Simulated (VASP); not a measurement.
# BeTe: hybrid whose share of exact exchange follows its own dielectric constant

BeTe, F-43m (no. 216), 2 atoms in the cell. Dielectric-dependent range-separated hybrid (a quarter at short range), share of exact exchange made self-consistent with the dielectric constant; PAW potentials Te, Be (PBE set).

Valence electrons counted for the screening: 8; Cycles of the dielectric constant: 3.

## Input

INCAR.step1:
```
PREC = Accurate
ENCUT = 450
EDIFF = 1E-8
ISMEAR = 0
SIGMA = 0.02
LREAL = False
LASPH = True
GGA_COMPAT = False
ALGO = Normal
NELM = 150
ISIF = 2
LWAVE = True
LCHARG = False
GGA = PE
LCALCEPS = True
KPAR = 4
```

INCAR.step2, as INCAR.step1 but for:
```
- EDIFF = 1E-8
+ EDIFF = 1E-7
+ LHFCALC = True
+ LMODELHF = True
+ AEXX = 0.1399
+ BEXX = 0.25
+ HFSCREEN = 1.033
+ PRECFOCK = Fast
+ NKRED = 2
+ ISTART = 1
+ HFRCUT = -1
```

INCAR.step3, as INCAR.step2 but for:
```
- AEXX = 0.1399
+ AEXX = 0.1413
```

INCAR.step5, as INCAR.step3 but for:
```
- EDIFF = 1E-7
- LWAVE = True
- NKRED = 2
- LCALCEPS = True
+ EDIFF = 1E-6
+ LWAVE = False
```

KPOINTS:
```
k-points
0
Gamma
  4 4 4
```

KPOINTS_OPT:
```
path GXWKGLUWLK,UX
5
line-mode
reciprocal
 0.0000000000  0.0000000000  0.0000000000  G
 0.5000000000  0.0000000000  0.5000000000  X

 0.5000000000  0.0000000000  0.5000000000  X
 0.5000000000  0.2500000000  0.7500000000  W

 0.5000000000  0.2500000000  0.7500000000  W
 0.3750000000  0.3750000000  0.7500000000  K

 0.3750000000  0.3750000000  0.7500000000  K
 0.0000000000  0.0000000000  0.0000000000  G

 0.0000000000  0.0000000000  0.0000000000  G
 0.5000000000  0.5000000000  0.5000000000  L

 0.5000000000  0.5000000000  0.5000000000  L
 0.6250000000  0.2500000000  0.6250000000  U

 0.6250000000  0.2500000000  0.6250000000  U
 0.5000000000  0.2500000000  0.7500000000  W

 0.5000000000  0.2500000000  0.7500000000  W
 0.5000000000  0.5000000000  0.5000000000  L

 0.5000000000  0.5000000000  0.5000000000  L
 0.3750000000  0.3750000000  0.7500000000  K

 0.6250000000  0.2500000000  0.6250000000  U
 0.5000000000  0.0000000000  0.5000000000  X
```

POSCAR:
```
BeTe
1.0
    0.0000000000      2.7700000000      2.7700000000
    2.7700000000      0.0000000000      2.7700000000
    2.7700000000      2.7700000000      0.0000000000
Te Be
1 1
Direct
    0.7500000000      0.7500000000      0.7500000000
    0.0000000000      0.0000000000      0.0000000000
```

Commands (each step's output is kept before the next begins):
```
cat potpaw_PBE.64/Te/POTCAR potpaw_PBE.64/Be/POTCAR > POTCAR
cp INCAR.step1 INCAR
mpirun -np 4 vasp_std > vasp.out
cp INCAR.step2 INCAR
mpirun -np 4 vasp_std > vasp.out
cp INCAR.step3 INCAR
mpirun -np 4 vasp_std > vasp.out
mpirun -np 4 vasp_std > vasp.out
cp INCAR.step5 INCAR
mpirun -np 4 vasp_std > vasp.out
```

## Result

- Gap, path and mesh (eV): 2.63
- Direct gap, path and mesh (eV): 4.49
- Share of exact exchange (from 1/ε∞): 0.141
- Screening parameter (1/Å): 1.03

Cycles:

| Step | Dielectric constant | Exact exchange at long range | Gap on the mesh (eV) |
|---|---|---|---|
| 0 | 7.15 | - | 1.84 |
| 1 | 7.08 | 0.140 | 2.88 |
| 2 | 7.08 | 0.141 | 2.89 |
| 3 | 7.08 | 0.141 | 2.89 |

Limits: Unscreened exchange converges slowly with the k mesh, and this mesh is modest; the dielectric constant comes from finite fields on this mesh and isn't converged with it; the cycles sample the exchange on half the mesh in each direction and the last run on all of it, so only the last gap is the result.

VASP 6.6.1 took 237 s on 4 cores (Intel Xeon 6975P-C (Granite Rapids)), a shared host.
